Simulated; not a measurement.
# SrZn2Sb2: a short molecular-dynamics run

What does SrZn2Sb2 do over 30 steps of 1 fs under a Nosé-Hoover thermostat at 900 K? The cell is a randomly packed cell of 5 atoms, taken as it stands, without a relaxation.

Method: DFT PBE, plane waves, PAW, scalar-relativistic, no spin polarisation.

## Step 1: The structure to begin with

The cell holds 5 atoms (Sb2SrZn2): a = 4.567 Å, b = 5.243 Å, c = 6.033 Å, α = 95.50°, β = 92.11°, γ = 79.81°.

Structure file:

```cif
data_structure
_symmetry_space_group_name_H-M 'P 1'
_symmetry_Int_Tables_number 1
_cell_length_a 4.5674
_cell_length_b 5.2434
_cell_length_c 6.0335
_cell_angle_alpha 95.501
_cell_angle_beta 92.112
_cell_angle_gamma 79.814
_cell_volume 141.53
loop_
_atom_site_label
_atom_site_type_symbol
_atom_site_fract_x
_atom_site_fract_y
_atom_site_fract_z
_atom_site_occupancy
Zn1 Zn 0.93519 0.85714 0.43963 1
Zn2 Zn 0.93468 0.87448 0.90124 1
Sr1 Sr 0.39040 0.26820 0.68658 1
Sb1 Sb 0.48399 0.69021 0.13613 1
Sb2 Sb 0.05999 0.32161 0.18187 1
```

## Step 2: Dynamics

input.yaml reads:

```yaml
crystal:
  lattice:
    - [4.513529, 0.582693, -0.386779]
    - [0.236348, 5.228584, -0.314996]
    - [0.320848, -0.23179, 6.020466]
  atoms:
    - { symbol: Zn, position: [0.935193, 0.85714, 0.43963] }
    - { symbol: Zn, position: [0.93468, 0.874476, 0.901239] }
    - { symbol: Sr, position: [0.390402, 0.268202, 0.686582] }
    - { symbol: Sb, position: [0.483994, 0.690209, 0.136131] }
    - { symbol: Sb, position: [0.059994, 0.321606, 0.181871] }
kpoints:
  mp_grid: { grid: [3, 3, 3] }
magnetization:
  spin_polarized: false
scf:
  occupations: { method: fermi_dirac, width: 0.05 }
hamiltonian:
  pseudopotentials: { kind: paw }
  xc: pbe
basis:
  ecutwfc: 420
md:
  timestep: 1.0
  n_steps: 30
  ensemble: nvt_nose_hoover
  temperature: 900.0
  initial_velocities: maxwell_boltzmann
  seed: 807116
```

The run is started by

```
dft run input.yaml --threads 2 --pin off --max-ram 2560MiB --backend cpu --events-out ev --progress --plain --runs-dir out
```

The program printed:

```text
Warning: md: disabling space-group detection — thermal motion breaks the input geometry's symmetry, so no spatial operation reduces the k-mesh or symmetrises the density; time reversal is kept, so that k and −k are solved as one point where they differ and the mesh holds both, and exact exchange and, on two spinor components, a DFT+U term hold to it where the run has them: on two components no moment then forms, and a state that bears one, which a typed moment (crystal.atoms[].spin; refused beside efield: under a hybrid functional) reaches, can lie lower, under hf by electronvolts; crystal.symmetry.detect: false (a key that needs symmetry detection or time reversal refuses this as the deck is read) with time_reversal: false beside it drops time reversal too
Warning: RAYON_NUM_THREADS=2 ignored (pool sized by the plan → 2); use --threads N
Engine: dft, aarch64-unknown-linux-gnu
Pseudopotentials: kind: paw
Pseudopotential: Zn, paw, valence charge 12, recommended cutoff 420 eV (normal), Zn.paw
Pseudopotential: Sr, paw, valence charge 10, recommended cutoff 420 eV (normal), Sr.paw
Pseudopotential: Sb, paw, valence charge 15, recommended cutoff 420 eV (normal), Sb.paw
Functional definition: PBE
  parameter kappa = 0.804
  parameter beta = 0.06672455060314922
  exchange = pbe_x(kappa = kappa, mu = beta*pi^2/3)
  correlation = pbe_c(beta = beta)
Crystal: 5 atoms, lattice volume = 141.532 Å³
Basis set: ecut = 420 eV, 2765 PW (Γ), exchange–correlation on 64×72×90 points (8 copies of the dense FFT grid, shifted against one another)
Bands: 39, of which v1, the nominal top of the filled ones, is band 32 counted from 1 (31 counted from 0)
Symmetry: 1 space group operations
k-points: 14 of 27 (time reversal used)
Non-local potential: Zn, projectors of the file, l = 0: 2, l = 1: 2, l = 2: 3, l = 3: 1
Non-local potential: Sr, projectors of the file, l = 0: 3, l = 1: 2, l = 2: 2
Non-local potential: Sb, projectors of the file, l = 0: 2, l = 1: 2, l = 2: 2, l = 3: 2
PAW form: soft (Blöchl's): semilocal exchange-correlation on the pseudo side does not see the compensation charge
PAW one-centre angular grid: Zn, 590 points (default); XC on 64 Gauss nodes
PAW one-centre angular grid: Sr, 110 points (default); XC on 64 Gauss nodes
PAW one-centre angular grid: Sb, 590 points (default); XC on 64 Gauss nodes
Initial density: superposition of atomic densities (neutral atoms: chi_scale 0, normalization atom), corrected by the library's trained network
Initial wavefunctions: pseudopotential atomic-orbital guess
Functional: x = pbe(κ = 0.804, μ = 0.2195149727645171), c = pbe(β = 0.06672455060314922)
SCF iter   1: F=—  HF=-23152.155647 eV  |F-HF|=—  |Δ(HF+E_count)|=         —  Δρ=2.88e-3  dr2=2.72e-2  ethr=1.77e-3  ⟨swp⟩=9.5  Hψ=2830  notcnv=0
preconditioner: auto → LDOS  [metal: Δε(μ)=0.158 eV  Ē_g=10.018 eV  σ=0.050 eV  W_gap=0.48  n_scr=30 (ndim 8)  ℏωp=20.2 eV  f_vac=0.013  D(μ)=2.07/eV (n_scr^D=8)  β→1.0]
SCF iter   2: F=—  HF=-23152.152983 eV  |F-HF|=—  |Δ(HF+E_count)|=   2.66e-3  Δρ=1.95e-3  dr2=9.07e-3  ethr=4.25e-5  ⟨swp⟩=3.1  Hψ=1215  notcnv=0  defer=11
SCF iter   3: F=—  HF=-23152.151091 eV  |F-HF|=—  |Δ(HF+E_count)|=   1.89e-3  Δρ=9.58e-4  dr2=1.37e-3  ethr=1.42e-5  ⟨swp⟩=2.0  Hψ=1046  notcnv=0  defer=11
SCF iter   4: F=—  HF=-23152.150757 eV  |F-HF|=—  |Δ(HF+E_count)|=   3.34e-4  Δρ=5.87e-4  dr2=3.02e-4  ethr=2.13e-6  ⟨swp⟩=2.0  Hψ=774  notcnv=0  defer=11
SCF iter   5: F=—  HF=-23152.150637 eV  |F-HF|=—  |Δ(HF+E_count)|=   1.20e-4  Δρ=1.06e-4  dr2=1.74e-5  ethr=4.72e-7  ⟨swp⟩=2.0  Hψ=739  notcnv=0  defer=11
SCF iter   6: F=—  HF=-23152.150651 eV  |F-HF|=—  |Δ(HF+E_count)|=   1.36e-5  Δρ=3.66e-5  dr2=2.40e-6  ethr=2.71e-8  ⟨swp⟩=2.0  Hψ=971  notcnv=0  defer=11
SCF iter   7: F=—  HF=-23152.150654 eV  |F-HF|=—  |Δ(HF+E_count)|=   3.57e-6  Δρ=9.60e-6  dr2=2.12e-7  ethr=3.76e-9  ⟨swp⟩=2.0  Hψ=776  notcnv=0  defer=11
SCF iter   8: F=—  HF=-23152.150654 eV  |F-HF|=—  |Δ(HF+E_count)|=   9.67e-8  Δρ=3.28e-6  dr2=2.37e-8  ethr=3.32e-10  ⟨swp⟩=2.0  Hψ=941  notcnv=0  defer=11
SCF iter   9: F=-23152.150654 eV  HF=-23152.150654 eV  |F-HF|=4.98e-10  |Δ(HF+E_count)|=   3.01e-9  Δρ=1.04e-6  dr2=2.23e-9  ethr=7.81e-12  ⟨swp⟩=5.3  Hψ=2255  notcnv=0
SCF 1 converged in 9 iterations: F = -23152.150654 eV  dr2 = 2.23e-9
md step     0: t =     0.00 fs  T =   900.0 K  F+E_penalty+E_count = -23152.15065431 eV  E_kin = 0.465336 eV  conserved = -23151.68531831 eV  (9 SCF iters)
[... 12 lines left out ...]
md step     1: t =     1.00 fs  T =   899.1 K  F+E_penalty+E_count = -23152.15019063 eV  E_kin = 0.464872 eV  conserved = -23151.68531846 eV  (7 SCF iters)
[... 10 lines left out ...]
md step     2: t =     2.00 fs  T =   897.9 K  F+E_penalty+E_count = -23152.14958036 eV  E_kin = 0.464262 eV  conserved = -23151.68531861 eV  (7 SCF iters)
[... 1 line left out ...]
md step     3: t =     3.00 fs  T =   896.5 K  F+E_penalty+E_count = -23152.14882166 eV  E_kin = 0.463503 eV  conserved = -23151.68531875 eV  (7 SCF iters)
md step     4: t =     4.00 fs  T =   894.7 K  F+E_penalty+E_count = -23152.14791286 eV  E_kin = 0.462595 eV  conserved = -23151.68531888 eV  (7 SCF iters)
md step     5: t =     5.00 fs  T =   892.7 K  F+E_penalty+E_count = -23152.14685251 eV  E_kin = 0.461536 eV  conserved = -23151.68531900 eV  (2 SCF iters)
md step     6: t =     6.00 fs  T =   890.3 K  F+E_penalty+E_count = -23152.14563931 eV  E_kin = 0.460325 eV  conserved = -23151.68531911 eV  (2 SCF iters)
md step     7: t =     7.00 fs  T =   887.7 K  F+E_penalty+E_count = -23152.14427215 eV  E_kin = 0.458960 eV  conserved = -23151.68531921 eV  (3 SCF iters)
md step     8: t =     8.00 fs  T =   884.7 K  F+E_penalty+E_count = -23152.14275011 eV  E_kin = 0.457442 eV  conserved = -23151.68531931 eV  (3 SCF iters)
md step     9: t =     9.00 fs  T =   881.5 K  F+E_penalty+E_count = -23152.14107247 eV  E_kin = 0.455770 eV  conserved = -23151.68531938 eV  (2 SCF iters)
md step    10: t =    10.00 fs  T =   878.0 K  F+E_penalty+E_count = -23152.13923867 eV  E_kin = 0.453944 eV  conserved = -23151.68531945 eV  (7 SCF iters)
md step    11: t =    11.00 fs  T =   874.1 K  F+E_penalty+E_count = -23152.13724839 eV  E_kin = 0.451964 eV  conserved = -23151.68531950 eV  (3 SCF iters)
md step    12: t =    12.00 fs  T =   870.0 K  F+E_penalty+E_count = -23152.13510148 eV  E_kin = 0.449829 eV  conserved = -23151.68531954 eV  (2 SCF iters)
md step    13: t =    13.00 fs  T =   865.6 K  F+E_penalty+E_count = -23152.13279801 eV  E_kin = 0.447541 eV  conserved = -23151.68531957 eV  (4 SCF iters)
md step    14: t =    14.00 fs  T =   860.9 K  F+E_penalty+E_count = -23152.13033828 eV  E_kin = 0.445100 eV  conserved = -23151.68531959 eV  (2 SCF iters)
md step    15: t =    15.00 fs  T =   855.8 K  F+E_penalty+E_count = -23152.12772280 eV  E_kin = 0.442507 eV  conserved = -23151.68531958 eV  (2 SCF iters)
md step    16: t =    16.00 fs  T =   850.5 K  F+E_penalty+E_count = -23152.12495237 eV  E_kin = 0.439763 eV  conserved = -23151.68531956 eV  (2 SCF iters)
md step    17: t =    17.00 fs  T =   844.9 K  F+E_penalty+E_count = -23152.12202799 eV  E_kin = 0.436870 eV  conserved = -23151.68531952 eV  (3 SCF iters)
md step    18: t =    18.00 fs  T =   839.1 K  F+E_penalty+E_count = -23152.11895096 eV  E_kin = 0.433830 eV  conserved = -23151.68531949 eV  (2 SCF iters)
md step    19: t =    19.00 fs  T =   832.9 K  F+E_penalty+E_count = -23152.11572287 eV  E_kin = 0.430644 eV  conserved = -23151.68531943 eV  (3 SCF iters)
md step    20: t =    20.00 fs  T =   826.5 K  F+E_penalty+E_count = -23152.11234560 eV  E_kin = 0.427315 eV  conserved = -23151.68531933 eV  (7 SCF iters)
md step    21: t =    21.00 fs  T =   819.8 K  F+E_penalty+E_count = -23152.10882135 eV  E_kin = 0.423846 eV  conserved = -23151.68531920 eV  (2 SCF iters)
md step    22: t =    22.00 fs  T =   812.8 K  F+E_penalty+E_count = -23152.10515264 eV  E_kin = 0.420240 eV  conserved = -23151.68531906 eV  (3 SCF iters)
md step    23: t =    23.00 fs  T =   805.5 K  F+E_penalty+E_count = -23152.10134234 eV  E_kin = 0.416500 eV  conserved = -23151.68531890 eV  (3 SCF iters)
md step    24: t =    24.00 fs  T =   798.1 K  F+E_penalty+E_count = -23152.09739368 eV  E_kin = 0.412630 eV  conserved = -23151.68531870 eV  (2 SCF iters)
md step    25: t =    25.00 fs  T =   790.3 K  F+E_penalty+E_count = -23152.09331027 eV  E_kin = 0.408634 eV  conserved = -23151.68531848 eV  (3 SCF iters)
md step    26: t =    26.00 fs  T =   782.4 K  F+E_penalty+E_count = -23152.08909609 eV  E_kin = 0.404516 eV  conserved = -23151.68531823 eV  (2 SCF iters)
md step    27: t =    27.00 fs  T =   774.2 K  F+E_penalty+E_count = -23152.08475549 eV  E_kin = 0.400282 eV  conserved = -23151.68531796 eV  (2 SCF iters)
md step    28: t =    28.00 fs  T =   765.8 K  F+E_penalty+E_count = -23152.08029326 eV  E_kin = 0.395936 eV  conserved = -23151.68531767 eV  (3 SCF iters)
md step    29: t =    29.00 fs  T =   757.2 K  F+E_penalty+E_count = -23152.07571454 eV  E_kin = 0.391485 eV  conserved = -23151.68531734 eV  (2 SCF iters)
[... 10 lines left out ...]
md step    30: t =    30.00 fs  T =   748.4 K  F+E_penalty+E_count = -23152.07102490 eV  E_kin = 0.386934 eV  conserved = -23151.68531698 eV  (7 SCF iters)
SCF converged after 7 iterations
Free energy (F): -23152.071025 eV
Harris-Foulkes:  -23152.071025 eV  (|F-HF|=5.09e-11)
Internal energy: -23152.056189 eV  (E = F + TS)
E sigma→0 (E₀):  -23152.063607 eV
Entropy (-TS):   -0.014836 eV (-2.967 meV/atom)
Fermi energy:    8.683848 eV
--- Per-component energies (eV) ---
  E_band       = -434.270910
  E_kinetic    = 919.216888
  E_local      = -8035.217378  (includes V_loc(G=0)·N_el)
  E_nonlocal   = 2148.527043
  E_hartree    = 3402.994342
  E_xc         = -723.954248
  E_vxc        = -457.367067  (∫ρ·V_xc dr)
  E_paw        = -15496.241992  (= ΣΔE_a)
  E_vpaw       = -1815.418345  (= ΣTr[D̂ρ^β])
  E_aug_tail   = -0.000726  (compensation charges beyond the density's cutoff)
  E_ewald      = -5367.380117
  E_smearing   = -0.014836  (= −TS)
  E_closure    = 0.000000  (closes the sum)
  Σ components = -23152.071025   (vs F -23152.071025, Δ=0.00e0)
--- Forces (eV/Å), atoms counted from 1 ---
  atom   1  Zn    -0.14191487    -0.00168029    -0.02270113
  atom   2  Zn     0.07053947    -0.67175459    -0.04068558
  atom   3  Sr     0.19610178     0.20409140    -0.26097389
  atom   4  Sb     0.20353679     0.85126884    -0.13271344
  atom   5  Sb    -0.32826448    -0.38192529     0.45706716
  max |Σ_I F_I| component: 6.89e-6 eV/Å
--- MD trajectory: 30 steps, t = 0.0 → 30.0 fs ---
  final state: T = 748.4 K   F+E_penalty+E_count = -23152.07102490 eV   E_kin = 0.386934 eV
  conserved energy: peak-to-peak 2.607e-6 eV (5.213e-7 eV/atom) over 30.0 fs
```

It took 71 s on 2 threads of Arm Neoverse V2, shared host; peak memory 0.44 GiB.

## Step 3: The trajectory

The trajectory, every 3 steps (energies from step 0); msd is the mean square displacement from the start, the centre of mass held:

```tsv
time (fs)	T (K)	potential energy change (meV/atom)	conserved energy change (meV/atom)	msd Zn (Å²)	msd Sr (Å²)	msd Sb (Å²)
0.0	900	0.0	0.00	0.000	0.000	0.000
3.0	896	0.4	0.00	0.000	0.000	0.000
6.0	890	1.0	0.00	0.001	0.001	0.000
9.0	881	1.9	0.00	0.003	0.002	0.001
12.0	870	3.1	0.00	0.005	0.003	0.001
15.0	856	4.6	0.00	0.008	0.005	0.002
18.0	839	6.3	0.00	0.012	0.008	0.003
21.0	820	8.4	0.00	0.015	0.010	0.004
24.0	798	10.7	0.00	0.020	0.014	0.005
27.0	774	13.2	0.00	0.025	0.017	0.006
30.0	748	15.9	0.00	0.030	0.021	0.007
```

time (fs), T (K) and a bar:
```
      0.0        900 ##############################
      1.0        899 ##############################
      3.0        896 #############################
      4.0        895 #############################
      5.0        893 #############################
      7.0        888 ############################
      8.0        885 ###########################
      9.0        881 ##########################
     10.0        878 ##########################
     12.0        870 ########################
     13.0        866 #######################
     14.0        861 ######################
     16.0        851 ####################
     17.0        845 ###################
     18.0        839 ##################
     20.0        826 ###############
     21.0        820 ##############
     22.0        813 #############
     23.0        806 ###########
     25.0        790 ########
     26.0        782 #######
     27.0        774 #####
     29.0        757 ##
     30.0        748
```

## Step 4: Frames from the trajectory

Extended XYZ, with forces in eV/Å:

```xyz
5
Lattice="4.514 0.583 -0.387 0.236 5.229 -0.315 0.321 -0.232 6.020" Properties=species:S:1:pos:R:3:forces:R:3 pbc="T T T" time_fs=4.0 T=895 dE=0.0027
Zn    4.583    4.921    2.019    0.072    0.010    0.108
Zn    4.709    4.936    4.782    0.044   -0.245   -0.257
Sr    2.029    1.460    3.899    0.006   -0.023   -0.178
Sb    2.399    3.852    0.423    0.500    0.704    0.091
Sb    0.402    1.677    0.963   -0.621   -0.445    0.235
5
Lattice="4.514 0.583 -0.387 0.236 5.229 -0.315 0.321 -0.232 6.020" Properties=species:S:1:pos:R:3:forces:R:3 pbc="T T T" time_fs=8.0 T=885 dE=0.0079
Zn    4.601    4.918    2.023    0.039    0.014    0.091
Zn    4.704    4.962    4.774    0.060   -0.312   -0.218
Sr    2.013    1.450    3.899    0.026    0.004   -0.195
Sb    2.408    3.845    0.432    0.470    0.735    0.052
Sb    0.399    1.678    0.956   -0.595   -0.441    0.270
5
Lattice="4.514 0.583 -0.387 0.236 5.229 -0.315 0.321 -0.232 6.020" Properties=species:S:1:pos:R:3:forces:R:3 pbc="T T T" time_fs=11.0 T=874 dE=0.0134
Zn    4.614    4.915    2.027    0.014    0.016    0.077
Zn    4.700    4.982    4.768    0.070   -0.362   -0.191
Sr    2.000    1.442    3.900    0.044    0.027   -0.206
Sb    2.415    3.841    0.439    0.443    0.756    0.024
Sb    0.395    1.679    0.951   -0.571   -0.436    0.296
5
Lattice="4.514 0.583 -0.387 0.236 5.229 -0.315 0.321 -0.232 6.020" Properties=species:S:1:pos:R:3:forces:R:3 pbc="T T T" time_fs=15.0 T=856 dE=0.0229
Zn    4.633    4.911    2.031   -0.019    0.017    0.058
Zn    4.695    5.008    4.760    0.078   -0.430   -0.156
Sr    1.984    1.431    3.899    0.070    0.060   -0.221
Sb    2.425    3.836    0.447    0.403    0.782   -0.013
Sb    0.390    1.680    0.944   -0.532   -0.428    0.332
5
Lattice="4.514 0.583 -0.387 0.236 5.229 -0.315 0.321 -0.232 6.020" Properties=species:S:1:pos:R:3:forces:R:3 pbc="T T T" time_fs=19.0 T=833 dE=0.0349
Zn    4.651    4.908    2.036   -0.052    0.016    0.038
Zn    4.690    5.032    4.751    0.082   -0.497   -0.122
Sr    1.968    1.421    3.899    0.099    0.095   -0.234
Sb    2.435    3.832    0.456    0.357    0.804   -0.048
Sb    0.385    1.680    0.938   -0.486   -0.418    0.367
5
Lattice="4.514 0.583 -0.387 0.236 5.229 -0.315 0.321 -0.232 6.020" Properties=species:S:1:pos:R:3:forces:R:3 pbc="T T T" time_fs=22.0 T=813 dE=0.0455
Zn    4.664    4.905    2.040   -0.077    0.013    0.022
Zn    4.687    5.050    4.744    0.082   -0.546   -0.099
Sr    1.956    1.413    3.898    0.123    0.123   -0.243
Sb    2.443    3.829    0.463    0.319    0.819   -0.073
Sb    0.380    1.680    0.933   -0.447   -0.410    0.393
5
Lattice="4.514 0.583 -0.387 0.236 5.229 -0.315 0.321 -0.232 6.020" Properties=species:S:1:pos:R:3:forces:R:3 pbc="T T T" time_fs=26.0 T=782 dE=0.0616
Zn    4.682    4.902    2.045   -0.110    0.007    0.000
Zn    4.682    5.072    4.735    0.078   -0.610   -0.069
Sr    1.940    1.403    3.897    0.158    0.163   -0.253
Sb    2.454    3.827    0.471    0.264    0.837   -0.104
Sb    0.373    1.679    0.928   -0.390   -0.397    0.426
5
Lattice="4.514 0.583 -0.387 0.236 5.229 -0.315 0.321 -0.232 6.020" Properties=species:S:1:pos:R:3:forces:R:3 pbc="T T T" time_fs=30.0 T=748 dE=0.0796
Zn    4.700    4.899    2.050   -0.142   -0.002   -0.023
Zn    4.678    5.093    4.725    0.071   -0.672   -0.041
Sr    1.924    1.393    3.895    0.196    0.204   -0.261
Sb    2.465    3.826    0.480    0.204    0.851   -0.133
Sb    0.366    1.678    0.923   -0.328   -0.382    0.457
```

## Step 5: Outcome

| quantity | value |
| --- | --- |
| length | 30 steps of 1 fs |
| temperature, first and last step | 900 and 748 K |
| temperature, second half | mean 807 K, from 748 to 856 K |
| potential energy, second half | +10 meV/atom from the start |
| largest change of the conserved energy | 0.00 meV/atom |
| mean square displacement, second half | Zn 0.018, Sr 0.012, Sb 0.004 Å² |

Against a set 900 K the second half averages 807 K, going from 856 to 748 K over that half. The conserved energy strays from its start by at most 0.00 meV/atom, under 0.1 % of the mean kinetic energy, which is good for a step of 1 fs. Over the second half Zn atoms stand 0.1 Å (root mean square) from where they began, and the farthest move is 0.2 Å. Averages from a run of 30 fs with 5 atoms are rough. The k-mesh is coarse for this cell.
